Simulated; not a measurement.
# FeCl₂, single run

The command:

```bash
dft run input.yaml --threads 1 --pin off --max-ram 2560MiB --backend cpu --events-out ev --progress --plain --runs-dir out
```

input.yaml:

```yaml
crystal:
  lattice:
    - [1.757464, 3.044018, 0.0]
    - [-1.757463, 1.014676, 5.730816]
    - [3.514927, -2.029342, 5.730816]
  atoms:
    - { symbol: Fe, position: [0.0, 0.0, 0.0], spin: 3.5 }
    - { symbol: Fe, position: [0.5, 0.5, 0.5], spin: 3.5 }
    - { symbol: Cl, position: [0.0, 0.5, 0.25] }
    - { symbol: Cl, position: [0.5, 0.0, 0.75] }
    - { symbol: Cl, position: [0.0, 0.5, 0.75] }
    - { symbol: Cl, position: [0.5, 0.0, 0.25] }
kpoints:
  mp_grid: { grid: [5, 4, 3], shift: [0, 0, 0] }
magnetization:
  spin_polarized: true
scf:
  occupations: { method: methfessel_paxton, width: 0.001 }
hamiltonian:
  pseudopotentials: { kind: paw }
  xc: pbe
basis:
  ecutwfc: 420
output:
  forces: true
  stress: true
  eigenvalues: true
  write_density: true
  write_potential: true
  elf: true
  volumetric_format: npy
```

Origin of the cell: a known structure type with other elements, at an estimated volume, so it need not be a known compound.

Output (shortened):

```
Warning: crystal.lattice misses the space group found at crystal.symmetry.tolerance 1.0e-5 in a digit that the deck types, which is why this is a warning: making the lattice exact moves one o […]
Pseudopotentials: kind: paw
Pseudopotential: Fe, paw, valence charge 16, recommended cutoff 420 eV (normal), Fe.paw
Pseudopotential: Cl, paw, valence charge 7, recommended cutoff 420 eV (normal), Cl.paw
Functional definition: PBE
  exchange = pbe_x(kappa = kappa, mu = beta*pi^2/3)
  correlation = pbe_c(beta = beta)
Crystal: 6 atoms, lattice volume = 122.634 Å³
Basis set: ecut = 420 eV, 2417 PW (Γ), exchange–correlation on 48×90×96 points (8 copies of the dense FFT grid, shifted against one another)
Bands: 41, of which v1, the nominal top of the filled ones, is band 30 counted from 1 (29 counted from 0)
Symmetry: 8 space group operations
Space group: R-3m (ITA 166), of the structure as read, at distance tolerance 5.0e-5 Å
[… 7 lines left out …]
Initial density: superposition of atomic densities (chi_scale 0.1, normalization cell, long waves kept (reshape's long-wave potential 0.22 eV rms))
Starting moments: Σ|m| = 7 μB on 2 of 6 sites
Functional: x = pbe(κ = 0.804, μ = 0.219515), c = pbe(β = 0.066725)
SCF iter   1: F=—  HF=-13285.342672 eV  Δρ=1.47e-1  dr2=6.95e1  dr2_m=2.44e0  M=4.648 μB ∫|m|=4.686 μB
SCF iter   2: F=—  HF=-13284.013608 eV  Δρ=3.81e-2  dr2=2.65e0  dr2_m=1.08e0  M=8.000 μB ∫|m|=8.005 μB  defer=218
SCF iter   3: F=—  HF=-13283.544729 eV  Δρ=2.67e-2  dr2=1.85e0  dr2_m=5.95e-1  M=8.000 μB ∫|m|=8.009 μB  defer=196
SCF iter   4: F=—  HF=-13283.112979 eV  Δρ=1.23e-2  dr2=4.26e-1  dr2_m=6.35e-3  M=8.000 μB ∫|m|=8.037 μB  defer=198
SCF iter   5: F=—  HF=-13283.088146 eV  Δρ=3.91e-3  dr2=9.94e-2  dr2_m=1.95e-3  M=8.000 μB ∫|m|=8.038 μB  defer=194
SCF iter   6: F=—  HF=-13283.088021 eV  Δρ=1.45e-3  dr2=1.47e-2  dr2_m=1.11e-4  M=8.000 μB ∫|m|=8.038 μB  defer=194
SCF iter   7: F=—  HF=-13283.092615 eV  Δρ=7.14e-4  dr2=7.59e-3  dr2_m=9.00e-5  M=8.000 μB ∫|m|=8.037 μB  defer=194
SCF iter   8: F=—  HF=-13283.094829 eV  Δρ=8.61e-4  dr2=4.02e-3  dr2_m=3.95e-5  M=8.000 μB ∫|m|=8.036 μB  defer=194
SCF iter   9: F=—  HF=-13283.094268 eV  Δρ=6.34e-4  dr2=9.04e-4  dr2_m=2.67e-5  M=8.000 μB ∫|m|=8.036 μB  defer=194
SCF iter  10: F=—  HF=-13283.094565 eV  Δρ=1.99e-4  dr2=1.16e-4  dr2_m=8.44e-6  M=8.000 μB ∫|m|=8.036 μB  defer=194
SCF iter  11: F=—  HF=-13283.094621 eV  Δρ=9.90e-5  dr2=4.67e-6  dr2_m=2.62e-6  M=8.000 μB ∫|m|=8.036 μB  defer=194
SCF iter  12: F=—  HF=-13283.094652 eV  S|Δr|=    0.00e0  Δρ=6.75e-5  dr2=2.38e-6  dr2_m=1.24e-6  M=8.000 μB ∫|m|=8.036 μB  defer=194
SCF iter  13: F=—  HF=-13283.094657 eV  S|Δr|=    0.00e0  Δρ=6.46e-5  dr2=5.11e-6  dr2_m=7.75e-7  M=8.000 μB ∫|m|=8.036 μB  defer=194
SCF iter  14: F=—  HF=-13283.094657 eV  S|Δr|=    0.00e0  Δρ=3.42e-5  dr2=4.11e-7  dr2_m=3.13e-7  M=8.000 μB ∫|m|=8.036 μB  defer=194
SCF iter  15: F=—  HF=-13283.094659 eV  S|Δr|=    0.00e0  Δρ=1.49e-5  dr2=8.37e-8  dr2_m=6.33e-8  M=8.000 μB ∫|m|=8.036 μB
SCF iter  16: F=-13283.094659 eV  HF=-13283.094659 eV  S|Δr|=    0.00e0  Δρ=4.29e-6  dr2=1.60e-8  dr2_m=6.05e-9  M=8.000 μB ∫|m|=8.036 μB
SCF 1 converged in 16 iterations: F = -13283.094659 eV  dr2 = 1.60e-8
this state was not tested for a lower state beside it, because cold or Methfessel-Paxton smearing, or corrected tetrahedra, fill the levels in a way that the test cannot read (fill_not_monotonic; see scf.lower_state_search)
SCF converged after 16 iterations
Magnetization: 8.0000 μB (34.0000 up, 26.0000 down)
Absolute magnetization: 8.0364 μB (∫|ρ↑−ρ↓|, with the PAW one-centre terms)
Spin contamination: 0.0281 ħ² per cell (⟨S²⟩ above its minimum at these occupations)
Per-site moments (μB) at R_I (Å): [(3.495402, 1.024702), (3.495402, 1.024702), (0.160451, 1.024702), (0.160451, 1.024702), (0.160451, 1.024702), (0.160451, 1.024702)]
Free energy (F): -13283.094659 eV
Harris-Foulkes:  -13283.094659 eV  (|F-HF|=1.41e-8)
Internal energy: -13283.094652 eV  (E = F + TS)
E sigma→0 (E₀):  -13283.094657 eV
Entropy (-TS):   -0.000007 eV (-0.001 meV/atom)
Fermi energy:    6.750656 eV
--- Per-component energies (eV) ---
  E_band       = -849.226668
  E_kinetic    = 1323.400406
  E_local      = -8203.194822  (includes V_loc(G=0)·N_el)
  E_nonlocal   = 576.088588
  E_hartree    = 3417.349626
  E_xc         = -655.458097
  E_vxc        = -779.913648  (∫ρ·V_xc dr)
  E_paw        = -5380.253278  (= ΣΔE_a)
  E_vpaw       = -600.315911  (= ΣTr[D̂ρ^β])
  E_aug_tail   = 0.001952  (compensation charges beyond the density's cutoff)
  E_ewald      = -4361.029027
  E_smearing   = -0.000007  (= −TS)
  Σ components = -13283.094659   (vs F -13283.094659, Δ=0.00e0)
--- Forces (eV/Å), atoms counted from 1 ---
  atom   1  Fe     0.000000     0.000000     0.000000
  atom   2  Fe     0.000000     0.000000     0.000000
  atom   3  Cl     0.005498    -0.003174     0.442738
  atom   4  Cl     0.005498    -0.003174     0.442738
  atom   5  Cl    -0.005498     0.003174    -0.442738
  atom   6  Cl    -0.005498     0.003174    -0.442738
  max |Σ_I F_I| component: 5.55e-17 eV/Å
--- Stress (GPa, compression-positive) ---
       -0.142623       0.071657      -0.042994
        0.071657      -0.059881       0.024823
       -0.042909       0.024773       0.297537
  P = ⅓ Tr σ = 0.0317 GPa (0.317 kbar)
```

Caveats: one start, so the magnetic state may not be the lowest; the k mesh is coarse if the cell is a metal.

The run took 35 s on 1 thread of Arm Neoverse V1, with other jobs on the host, peak memory 0.48 GiB, from the program's own first density.
